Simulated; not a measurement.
All numbers below come from an electronic-structure code, DFT PBE, scalar-relativistic, plane waves, PAW, and for the lanthanide a 4f-in-core norm-conserving potential. The screen uses 690 eV, coarse Γ-centred meshes (up to 0.6 Å⁻¹ on the start cell), Gaussian smearing of 0.2 eV, tolerances of 0.08 eV/Å and 0.8 GPa and 16 steps at most, with the symmetry of each start kept. No spin polarisation. Energies are free energies per atom, good to about 0.1 eV/atom between metallic cells, end volumes are rough, and groups of ends are read at 0.1 Å.

Two unrelaxed guesses for TbW:

A.

```cif
data_structure
_symmetry_space_group_name_H-M 'P4mm'
_symmetry_Int_Tables_number 99
_cell_length_a 4.5374
_cell_length_b 4.5374
_cell_length_c 5.0330
_cell_angle_alpha 90.000
_cell_angle_beta 90.000
_cell_angle_gamma 90.000
_cell_volume 103.62
loop_
_atom_site_label
_atom_site_type_symbol
_atom_site_symmetry_multiplicity
_atom_site_Wyckoff_symbol
_atom_site_fract_x
_atom_site_fract_y
_atom_site_fract_z
_atom_site_occupancy
Tb1 Tb 2 c 0.50000 0.00000 0.18279 1
W1 W 1 b 0.50000 0.50000 0.86654 1
W2 W 1 b 0.50000 0.50000 0.25919 1
```

B.

```cif
data_structure
_symmetry_space_group_name_H-M 'Cmcm'
_symmetry_Int_Tables_number 63
_cell_length_a 4.7105
_cell_length_b 11.0565
_cell_length_c 4.0388
_cell_angle_alpha 90.000
_cell_angle_beta 90.000
_cell_angle_gamma 90.000
_cell_volume 210.35
loop_
_atom_site_label
_atom_site_type_symbol
_atom_site_symmetry_multiplicity
_atom_site_Wyckoff_symbol
_atom_site_fract_x
_atom_site_fract_y
_atom_site_fract_z
_atom_site_occupancy
Tb1 Tb 4 c 0.00000 0.36149 0.75000 1
W1 W 4 c 0.00000 0.06845 0.75000 1
```

Question: Compare their energies before and after the relaxation.

Answer: As given, B is lower by 3.37 eV/atom. Relaxed, B is lower by 1.07 eV/atom, so the order holds. A goes from P4mm at 25.9 Å³/atom to P4/mmm at 36.7 Å³/atom and gains 2.42 eV/atom. B goes from Cmcm at 26.3 Å³/atom to Cmcm at 24.3 Å³/atom and gains 0.12 eV/atom. The closest pair in A goes from W–W at 1.98 Å to W–W at 2.32 Å. The closest pair in B goes from W–W at 2.52 Å to W–W at 2.45 Å. At the end: counting all near atoms (those within 1.25 times the shortest distance at each site; a plus sign parts nearer from farther groups; a slash parts the counts of unlike sites), A has Tb 2, W 2/2+4 and B has Tb 11, W 2.

Spin–orbit coupling, which can matter for W, is left out.

The lanthanide is trivalent by construction, without f bands, f moments or other valences.

Time and hardware: of two of the runs behind this (PBE cell relaxation; inputs of 4 atoms), the shorter needed 30 s of wall time and the longer 74 s, on one thread of Intel Xeon 6975P-C (Granite Rapids). Launch command: `dft run input.yaml --threads 1 --pin off --max-ram 2816MiB --backend cpu --events-out ev --progress --plain --runs-dir out`. The hosts were shared, so the times are rough. The program was a development build.
